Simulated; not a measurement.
# NiCl2, rutile type: one geometry, two states

Aim: solve NiCl2, rutile type (a known structure type filled with other elements, at an estimated volume) from each of its saved states, at one geometry and mesh, and see which is lowest and how they differ.

Computed, not measured: unnamed code, DFT, PBE, with U_eff = 5.57 eV on Ni d, plane waves, PAW.

### 1 Geometry

Symmetry: P4_2/mnm, No. 136, tetragonal system. Conventional cell: a = 5.587 Å, b = 5.587 Å, c = 3.673 Å, α = 90.00°, β = 90.00°, γ = 90.00°. Ni (site symmetry mmm) has 6 Cl at 2.40 Å as nearest neighbours. Around Cl (site symmetry m2m) lie 3 Ni at 2.40 Å.

Its coordinates follow in the input file.

The states: A, Ni1 up, Ni2 up (collinear spin); B, Ni1 down, Ni2 up (collinear spin). Each run reads its own saved solution as saved_state.

### 2 Run from state A

The input, input.yaml:

```yaml
crystal:
  lattice:
    - [5.58686166, 0.0, 0.0]
    - [0.0, 5.58686166, 0.0]
    - [0.0, 0.0, 3.67253288]
  atoms:
    - { symbol: Ni, position: [0.0, 0.0, 0.0], spin: 2.0 }
    - { symbol: Ni, position: [0.5, 0.5, 0.5], spin: 2.0 }
    - { symbol: Cl, position: [0.304, 0.304, 0.0] }
    - { symbol: Cl, position: [0.696, 0.696, 0.0] }
    - { symbol: Cl, position: [0.804, 0.196, 0.5] }
    - { symbol: Cl, position: [0.196, 0.804, 0.5] }
kpoints:
  mp_grid: { grid: [3, 3, 5], shift: [0.0, 0.0, 0.5] }
magnetization:
  spin_polarized: true
scf:
  occupations: { method: fermi_dirac, width: 0.0149 }
  lower_state_search: "off"
  max_iter: 200
hamiltonian:
  pseudopotentials: { kind: paw }
  xc: pbe
  hubbard:
    projectors: all-electron-ortho-atomic
    sites: [{ species: Ni, l: d, u_eff: 5.57 }]
basis:
  ecutwfc: 420
  fft_grid_basis: typed
output:
  forces: true
  stress: true
  eigenvalues: true
  bader: true
  populations: true
  elf: true
  write_potential: true
  volumetric_format: npy
  dos:
    e_range: [-12, 8]
    de: 0.05
    projected: { site_lists: { Cl: [Cl], Ni: [Ni] } }
checkpoint:
  read: saved_state
```

### 4 State B: the run

Changes to input.yaml since step 2:

```diff
@@ -12,4 +12,16 @@
     - { symbol: Cl, position: [0.196, 0.804, 0.5] }
+  symmetry: { detect: false, time_reversal: true }
 kpoints:
   mp_grid: { grid: [3, 3, 5], shift: [0.0, 0.0, 0.5] }
+  band_path:
+    path:
+      - [0.0, 0.0, 0.0]
+      - [0.0, 0.5, 0.0]
+      - [0.5, 0.5, 0.0]
+      - [0.0, 0.0, 0.0]
+      - [0.0, 0.0, 0.5]
+      - [0.0, 0.5, 0.5]
+      - [0.5, 0.5, 0.5]
+      - [0.0, 0.0, 0.5]
+    npoints: 7
 magnetization:
```

(Steps that only read results are left out.)

What does the calculation give? Wanted: for each run, free energy; largest site moment; size of the net moment; gap; pressure; largest force.

The runs gave:

```
state  free energy (meV/atom)  largest site moment (μB)  size of the net moment (μB/cell)  gap (eV)  pressure (GPa)  largest force (eV/Å)  SCF cycles
    A                    16.7                      1.70                              4.00      2.12             3.9                  0.04          12
    B                     0.0                      1.65                              0.00      2.26             3.4                  0.04          13
```

State B wins by 16.7 meV per atom over A. Gaps that take in a band path and gaps read on the mesh alone aren't sampled alike. Every run converged, so convergence alone does not show that a state is the lowest.

Caveats: gaps of Fe, Co and Ni magnets can come out low on these datasets.

Cost: of two timed runs behind this (inputs of 6 atoms), the shorter took 45 s of wall time and the longer 85 s, on one thread (processor not recorded). The program was a development build.
